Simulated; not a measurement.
An input:

```yaml
crystal:
  lattice:
    - [2.8052488838, 0.0, 0.0]
    - [-1.4026244419, 2.4294167973, 0.0]
    - [0.0, 0.0, 5.4879041361]
  atoms:
    - { symbol: Cd, position: [0.3333333333, 0.6666666667, 0.25] }
    - { symbol: Cd, position: [0.6666666667, 0.3333333333, 0.75] }
hamiltonian:
  xc: pbesol
  pseudopotentials:
    kind: paw
    paw:
      Cd: "pseudopotentials/Cd.paw"
basis:
  ecutwfc: 420
  fft_grid_basis: typed
kpoints:
  mp_grid: { grid: [20, 20, 9], shift: [0, 0, 0] }
magnetization:
  spin_polarized: false
scf:
  occupations: { method: fermi_dirac, width: 0.1 }
output:
  stress: true
```

Output

```
Warning: the record states the generating functional pbe (its physics header spells it `PBE`), which answers neither for hamiltonian.xc's functional nor for the pbesol family's — results may be inconsistent (PPs are generated against a specific XC)
Engine: dft, aarch64-unknown-linux-gnu
Pseudopotentials: kind: paw
Pseudopotential: Cd, paw, valence charge 20, recommended cutoff 420 eV (normal) 
Functional definition: PBEsol
  exchange = pbesol_x
  correlation = pbesol_c
Crystal: 2 atoms, lattice volume = 37.401 Å³
Basis set: ecut = 420 eV, 727 PW (Γ)
Bands: 24, of which v1, the nominal top of the filled ones, is band 20 counted from 1 (19 counted from 0)
Symmetry: 24 space group operations
Space group: P63/mmc (ITA 194), of the structure as read, at distance tolerance 3.3e-5 Å
k-points: 220 of 3600
Non-local potential: Cd, projectors of the file, l = 0: 3, l = 1: 2, l = 2: 2, l = 3: 1
PAW form: soft (Blöchl's): semilocal exchange-correlation on the pseudo side does not see the compensation charge
PAW frozen core: Cd, regenerated for the run's functional, and the local potential with it (the file was generated under x = pbe(κ = 0.804, μ = 0.2195149727645171), c = pbe(β = 0.06672455060314922))
PAW one-centre angular grid: Cd, 590 points (default); XC on 64 Gauss nodes
Initial density: superposition of atomic densities (neutral atoms: chi_scale 0, normalization atom), corrected by the library's trained network
Initial wavefunctions: pseudopotential atomic-orbital guess
Functional: x = pbesol(κ = 0.804, μ = 0.12345679012345678), c = pbesol(β = 0.046)
SCF iter   1: F=—  HF=-16367.968225 eV  |F-HF|=—  |Δ(HF+E_count)|=         —  Δρ=6.52e-3  dr2=1.43e-2  ethr=1.77e-3  ⟨swp⟩=5.6  Hψ=20154  notcnv=0
SCF iter   2: F=—  HF=-16367.964426 eV  |F-HF|=—  |Δ(HF+E_count)|=   3.80e-3  Δρ=2.21e-3  dr2=2.29e-3  ethr=3.58e-5  ⟨swp⟩=2.8  Hψ=10509  notcnv=0
SCF iter   3: F=—  HF=-16367.963719 eV  |F-HF|=—  |Δ(HF+E_count)|=   7.07e-4  Δρ=8.69e-4  dr2=3.69e-4  ethr=5.72e-6  ⟨swp⟩=2.4  Hψ=7637  notcnv=0
SCF iter   4: F=—  HF=-16367.963593 eV  |F-HF|=—  |Δ(HF+E_count)|=   1.26e-4  Δρ=1.76e-4  dr2=1.14e-5  ethr=9.22e-7  ⟨swp⟩=2.4  Hψ=8086  notcnv=0
SCF iter   5: F=—  HF=-16367.963578 eV  |F-HF|=—  |Δ(HF+E_count)|=   1.49e-5  Δρ=3.49e-5  dr2=3.14e-7  ethr=2.85e-8  ⟨swp⟩=2.3  Hψ=7841  notcnv=0
SCF iter   6: F=-16367.963578 eV  HF=-16367.963578 eV  |F-HF|=1.24e-9  |Δ(HF+E_count)|=  1.47e-10  Δρ=4.24e-6  dr2=4.55e-9  ethr=2.50e-10  ⟨swp⟩=4.0  Hψ=16895  notcnv=0
SCF 1 converged in 6 iterations: F = -16367.963578 eV  dr2 = 4.55e-9
SCF converged after 6 iterations
Free energy (F): -16367.963578 eV
Harris-Foulkes:  -16367.963578 eV  (|F-HF|=1.24e-9)
Internal energy: -16367.950038 eV  (E = F + TS)
E sigma→0 (E₀):  -16367.956808 eV
Entropy (-TS):   -0.013540 eV (-6.770 meV/atom)
Fermi energy:    17.470603 eV
--- Per-component energies (eV) ---
  E_band       = -691.278430
  E_kinetic    = 1013.029187
  E_local      = -5426.411624  (includes V_loc(G=0)·N_el)
  E_nonlocal   = 69.583906
  E_hartree    = 2585.951731
  E_xc         = -354.181116
  E_vxc        = -446.476969  (∫ρ·V_xc dr)
  E_paw        = -8023.833943  (= ΣΔE_a)
  E_vpaw       = -1072.906258  (= ΣTr[D̂ρ^β])
  E_aug_tail   = 0.000023  (compensation charges beyond the density's cutoff)
  E_ewald      = -6232.772121
  E_core_change = 0.683919  (= ΣΔE_core)
  E_smearing   = -0.013540  (= −TS)
  E_closure    = 0.000000  (closes the sum)
  Σ components = -16367.963578   (vs F -16367.963578, Δ=0.00e0)
--- Stress (GPa, compression-positive) ---
       13.755103      -0.000000       0.000000
        0.000000      13.755103       0.000000
        0.000000       0.000000       6.850045
  P = ⅓ Tr σ = 11.4534 GPa (114.534 kbar)
```

Timing: a run of the PBEsol equation of state behind this (2 atoms in its input) took 3.6 s (wall time) on 4 threads (processor not recorded). The program was a development build.
